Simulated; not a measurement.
input.yaml

```yaml
crystal:
  lattice:
    - [3.2912827587, 0.0, 0.0]
    - [-1.6456413794, 2.8503344801, 0.0]
    - [0.0, 0.0, 5.2058788537]
  atoms:
    - { symbol: Sc, position: [0.3333333333, 0.6666666667, 0.25], spin: 0.249 }
    - { symbol: Sc, position: [0.6666666667, 0.3333333333, 0.75], spin: 0.249 }
hamiltonian:
  xc: revpbe
  pseudopotentials:
    kind: paw
    paw:
      Sc: "pseudopotentials/Sc.paw"
basis:
  ecutwfc: 420
  fft_grid_basis: typed
kpoints:
  mp_grid: { grid: [18, 18, 10], shift: [0, 0, 0] }
magnetization:
  spin_polarized: true
scf:
  occupations: { method: fermi_dirac, width: 0.05 }
output:
  stress: true
```

Output

```
Engine: dft, aarch64-unknown-linux-gnu
Pseudopotentials: kind: paw
Pseudopotential: Sc, paw, valence charge 11, recommended cutoff 420 eV (normal) 
Functional definition: revPBE
  parameter kappa = 1.245
  parameter beta = 0.06672455060314922
  exchange = pbe_x(kappa = kappa, mu = beta*pi^2/3)
  correlation = pbe_c(beta = beta)
Crystal: 2 atoms, lattice volume = 48.838 Å³
Basis set: ecut = 420 eV, 965 PW (Γ)
Bands: 16, of which v1, the nominal top of the filled ones, is band 11 counted from 1 (10 counted from 0)
Symmetry: 24 space group operations
Space group: P63/mmc (ITA 194), of the structure as read, at distance tolerance 3.7e-5 Å
Magnetic group: BNS 194.263 (UNI 1493), of the structure as read, at distance tolerance 3.7e-5 Å
k-points: 222 of 3240
Non-local potential: Sc, projectors of the file, l = 0: 3, l = 1: 2, l = 2: 3, l = 3: 1
PAW form: soft (Blöchl's): semilocal exchange-correlation on the pseudo side does not see the compensation charge
PAW frozen core: Sc, regenerated for the run's functional, and the local potential with it (the file was generated under x = pbe(κ = 0.804, μ = 0.2195149727645171), c = pbe(β = 0.06672455060314922))
PAW one-centre angular grid: Sc, 590 points (default); XC on 64 Gauss nodes
Initial density: superposition of atomic densities (chi_scale 0.1, normalization cell)
Starting moments: Σ|m| = 0.498 μB on 2 of 2 sites
Initial wavefunctions: pseudopotential atomic-orbital guess
Functional: x = revpbe(κ = 1.245, μ = 0.2195149727645171), c = pbe(β = 0.06672455060314922)
iter 1 solved again at ethr=1.62e-3 eV; its pass at ethr=3.10e-3 eV (dr2=3.57e-1 eV) is discarded
SCF iter   1: F=—  HF=-4277.982037 eV  |F-HF|=—  |Δ(HF+E_count)|=         —  Δρ=1.82e-2 (↑1.82e-2 ↓6.93e-3)  dr2=3.57e-1  dr2_m=2.60e-2  M=0.182 μB ∫|m|=0.182 μB  β_m=0.30  ethr=1.62e-3  ⟨swp⟩=1.0  Hψ=38559  notcnv=0
Mixer restart at iter 1: flushing history
SCF iter   2: F=—  HF=-4277.877245 eV  |F-HF|=—  |Δ(HF+E_count)|=   1.05e-1  Δρ=1.25e-2 (↑1.25e-2 ↓5.36e-3)  dr2=1.77e-1  dr2_m=1.30e-2  M=0.182 μB ∫|m|=0.182 μB  β_m=0.63  ethr=1.62e-3  ⟨swp⟩=2.0  Hψ=9041  notcnv=0
SCF iter   3: F=—  HF=-4277.830736 eV  |F-HF|=—  |Δ(HF+E_count)|=   4.65e-2  Δρ=1.17e-3 (↑1.17e-3 ↓1.15e-3)  dr2=1.72e-3  dr2_m=5.66e-5  M=0.176 μB ∫|m|=0.176 μB  β_m=0.75  ethr=8.03e-4  ⟨swp⟩=3.0  Hψ=13313  notcnv=0
SCF iter   4: F=—  HF=-4277.836459 eV  |F-HF|=—  |Δ(HF+E_count)|=   5.72e-3  Δρ=1.56e-4 (↑1.56e-4 ↓1.16e-4)  dr2=1.94e-5  dr2_m=2.56e-6  M=0.179 μB ∫|m|=0.179 μB  β_m=0.87  ethr=7.81e-6  ⟨swp⟩=2.9  Hψ=13665  notcnv=0
SCF iter   5: F=—  HF=-4277.836585 eV  |F-HF|=—  |Δ(HF+E_count)|=   1.26e-4  Δρ=9.79e-5 (↑9.79e-5 ↓6.98e-5)  dr2=2.66e-6  dr2_m=2.69e-6  M=0.185 μB ∫|m|=0.185 μB  β_m=0.94  ethr=8.83e-8  ⟨swp⟩=2.0  Hψ=8496  notcnv=0
SCF iter   6: F=—  HF=-4277.836600 eV  |F-HF|=—  |Δ(HF+E_count)|=   1.50e-5  Δρ=8.85e-5 (↑8.85e-5 ↓8.51e-5)  dr2=1.77e-8  dr2_m=3.37e-6  M=0.191 μB ∫|m|=0.191 μB  β_m=0.97  ethr=1.21e-8  ⟨swp⟩=2.1  Hψ=11311  notcnv=0
SCF iter   7: F=-4277.836667 eV  HF=-4277.836663 eV  |F-HF|=4.24e-6  |Δ(HF+E_count)|=   6.27e-5  Δρ=1.07e-4 (↑1.07e-4 ↓8.65e-5)  dr2=3.40e-6  dr2_m=3.42e-6  M=0.226 μB ∫|m|=0.226 μB  β_m=0.97  ethr=8.05e-11  ⟨swp⟩=3.7  Hψ=18348  notcnv=0
SCF iter   8: F=-4277.836992 eV  HF=-4277.836981 eV  |F-HF|=1.12e-5  |Δ(HF+E_count)|=   3.18e-4  Δρ=1.42e-4 (↑1.42e-4 ↓1.38e-4)  dr2=5.73e-7  dr2_m=8.56e-6  M=0.366 μB ∫|m|=0.366 μB  β_m=0.98  ethr=8.05e-11  ⟨swp⟩=4.7  Hψ=20180  notcnv=0
SCF iter   9: F=-4277.837446 eV  HF=-4277.837435 eV  |F-HF|=1.07e-5  |Δ(HF+E_count)|=   4.54e-4  Δρ=1.34e-4 (↑9.39e-5 ↓1.34e-4)  dr2=4.42e-6  dr2_m=4.79e-6  M=0.545 μB ∫|m|=0.545 μB  β_m=0.99  ethr=8.05e-11  ⟨swp⟩=4.4  Hψ=19699  notcnv=0
SCF iter  10: F=-4277.837003 eV  HF=-4277.836991 eV  |F-HF|=1.22e-5  |Δ(HF+E_count)|=   4.44e-4  Δρ=1.62e-4 (↑1.62e-4 ↓1.49e-4)  dr2=4.62e-6  dr2_m=9.61e-6  M=0.371 μB ∫|m|=0.371 μB  β_m=0.94  ethr=8.05e-11  ⟨swp⟩=4.3  Hψ=19724  notcnv=0  recentre
SCF iter  11: F=-4277.837204 eV  HF=-4277.837142 eV  |F-HF|=6.16e-5  |Δ(HF+E_count)|=   1.51e-4  Δρ=4.57e-4 (↑4.57e-4 ↓4.47e-4)  dr2=7.29e-5  dr2_m=7.84e-5  M=0.857 μB ∫|m|=0.857 μB  β_m=0.99  ethr=8.05e-11  ⟨swp⟩=5.0  Hψ=25863  notcnv=0  recentre
SCF iter  12: F=-4277.837505 eV  HF=-4277.837485 eV  |F-HF|=1.96e-5  |Δ(HF+E_count)|=   3.43e-4  Δρ=2.44e-4 (↑2.44e-4 ↓2.44e-4)  dr2=1.96e-5  dr2_m=2.30e-5  M=0.800 μB ∫|m|=0.800 μB  β_m=1.00  ethr=8.05e-11  ⟨swp⟩=4.4  Hψ=20321  notcnv=0
SCF iter  13: F=-4277.837655 eV  HF=-4277.837654 eV  |F-HF|=1.02e-6  |Δ(HF+E_count)|=   1.69e-4  Δρ=6.21e-5 (↑5.69e-5 ↓6.21e-5)  dr2=1.61e-6  dr2_m=1.29e-6  M=0.728 μB ∫|m|=0.728 μB  β_m=1.00  ethr=8.05e-11  ⟨swp⟩=4.5  Hψ=19557  notcnv=0
SCF iter  14: F=-4277.837655 eV  HF=-4277.837654 eV  |F-HF|=8.20e-7  |Δ(HF+E_count)|=   3.70e-7  Δρ=5.17e-5 (↑5.17e-5 ↓4.60e-5)  dr2=7.26e-7  dr2_m=9.46e-7  M=0.728 μB ∫|m|=0.728 μB  β_m=0.81  ethr=8.05e-11  ⟨swp⟩=2.1  Hψ=12368  notcnv=0
SCF iter  15: F=-4277.837664 eV  HF=-4277.837664 eV  |F-HF|=6.95e-8  |Δ(HF+E_count)|=   9.81e-6  Δρ=1.29e-5 (↑1.29e-5 ↓1.21e-5)  dr2=2.90e-8  dr2_m=6.51e-8  M=0.709 μB ∫|m|=0.709 μB  β_m=0.90  ethr=8.05e-11  ⟨swp⟩=3.8  Hψ=17310  notcnv=0
SCF iter  16: F=-4277.837665 eV  HF=-4277.837665 eV  |F-HF|=1.39e-9  |Δ(HF+E_count)|=   8.93e-7  Δρ=1.68e-6 (↑1.68e-6 ↓1.56e-6)  dr2=3.59e-10  dr2_m=1.12e-9  M=0.702 μB ∫|m|=0.703 μB  β_m=0.95  ethr=8.05e-11  ⟨swp⟩=3.0  Hψ=13771  notcnv=0
SCF iter  17: F=-4277.837665 eV  HF=-4277.837665 eV  |F-HF|=3.37e-11  |Δ(HF+E_count)|=   1.70e-8  Δρ=3.19e-7 (↑3.19e-7 ↓3.01e-7)  dr2=3.91e-11  dr2_m=3.60e-11  M=0.701 μB ∫|m|=0.701 μB  β_m=0.98  ethr=1.63e-12  ⟨swp⟩=3.0  Hψ=13844  notcnv=0
SCF iter  18: F=-4277.837665 eV  HF=-4277.837665 eV  |F-HF|=1.18e-11  |Δ(HF+E_count)|=  2.59e-10  Δρ=1.43e-7 (↑1.43e-7 ↓1.26e-7)  dr2=4.03e-12  dr2_m=7.47e-12  M=0.701 μB ∫|m|=0.701 μB  ethr=1.00e-12  ⟨swp⟩=1.0  Hψ=17961  notcnv=0
SCF 1 converged in 18 iterations: F = -4277.837665 eV  dr2 = 4.03e-12
at 3 of the mixer's solves, the last at iteration 8, it left a direction of its history that read negative out of its fit and stepped the other way along it
SCF converged after 18 iterations
Magnetization: 0.7013 μB (11.3506 up, 10.6494 down)
Absolute magnetization: 0.7014 μB (∫|ρ↑−ρ↓|, with the PAW one-centre terms)
Spin contamination: 0.0051 ħ² per cell (⟨S²⟩ above its minimum at these occupations)
Per-site moments (μB) at R_I (Å): [(0.224141947251614, 1.3293858787393655), (0.22414194725161404, 1.3293858787393655)]
Free energy (F): -4277.837665 eV
Harris-Foulkes:  -4277.837665 eV  (|F-HF|=1.18e-11)
Internal energy: -4277.807461 eV  (E = F + TS)
E sigma→0 (E₀):  -4277.822563 eV
Entropy (-TS):   -0.030204 eV (-15.102 meV/atom)
Fermi energy:    9.451326 eV
--- Per-component energies (eV) ---
  E_band       = -334.146249
  E_kinetic    = 521.170885
  E_local      = -1677.038539  (includes V_loc(G=0)·N_el)
  E_nonlocal   = 164.912594
  E_hartree    = 572.993588
  E_xc         = -208.803427
  E_vxc        = -257.867237  (∫ρ·V_xc dr)
  E_paw        = -1916.689502  (= ΣΔE_a)
  E_vpaw       = -231.311154  (= ΣTr[D̂ρ^β])
  E_aug_tail   = 0.000022  (compensation charges beyond the density's cutoff)
  E_ewald      = -1734.277380
  E_core_change = -0.075702  (= ΣΔE_core)
  E_smearing   = -0.030204  (= −TS)
  E_closure    = 0.000000  (closes the sum)
  Σ components = -4277.837665   (vs F -4277.837665, Δ=0.00e0)
--- Stress (GPa, compression-positive) ---
        2.371140      -0.000000       0.000000
       -0.000000       2.371140       0.000000
        0.000000       0.000000       1.979135
  P = ⅓ Tr σ = 2.2405 GPa (22.405 kbar)
```

Run time: the revPBE equation of state behind this (2 atoms in its input) took 11 s on 4 threads (processor not recorded). The program was a development build.
